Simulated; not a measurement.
The calculation used DFT PBE, scalar-relativistic, plane waves, PAW. All cells share a 420 eV cutoff and Γ-centred k meshes spaced at most about 0.3 Å⁻¹ (about 0.25 or finer for metals, 2π included). No spin polarisation.

Temperature and zero-point effects are left out.

Compare these two cells of SbTe2O3, each relaxed at this level.

A. Space group R-3m (No. 166), trigonal, a = 5.584 Å, c = 12.193 Å. Sb is surrounded by 6 O at 2.59 Å; Te is surrounded by 3 O at 2.16 Å; O is surrounded by 2 Te at 2.16 Å, 2 Sb at 2.59 Å and 4 O at 2.79 Å.

B. Space group P6/mmm (No. 191), hexagonal, a = 5.760 Å, c = 3.367 Å. Around Sb lie 6 Te at 3.33 Å, 12 O at 3.34 Å and 2 Sb at 3.37 Å; around Te lie 6 O at 2.37 Å, 3 Sb at 3.33 Å and 5 Te at 3.33–3.37 Å; O has 4 Te at 2.37 Å, 4 O at 2.88 Å and 4 Sb at 3.34 Å.

Question: Which form is favoured at zero pressure, and by what margin per atom?

Answer: A is lower, by 161 meV/atom. A has space group R-3m (No. 166), 18.3 Å³/atom and no gap on its mesh; B has space group P6/mmm (No. 191), 16.1 Å³/atom and no gap. The shortest distance is 2.16 Å (Te–O) in A and 2.37 Å (Te–O) in B. The lower one is the more open, so pressure narrows the difference. Both come from invented guesses. The lowest form computed isn't among them: it has space group P4mm (No. 99), 18.9 Å³/atom and lies 161 meV/atom below the best shown.

Spin–orbit coupling, which can matter for Sb and Te, is left out. In R-3m, P6/mmm an odd number of electrons in the primitive cell allows no gap without spin; a larger cell or a magnetic state could open one. Cells relaxed within their symmetry can be saddle points. Some structure types and database cells were kept out of the candidates from the start, so a known form may be missing.
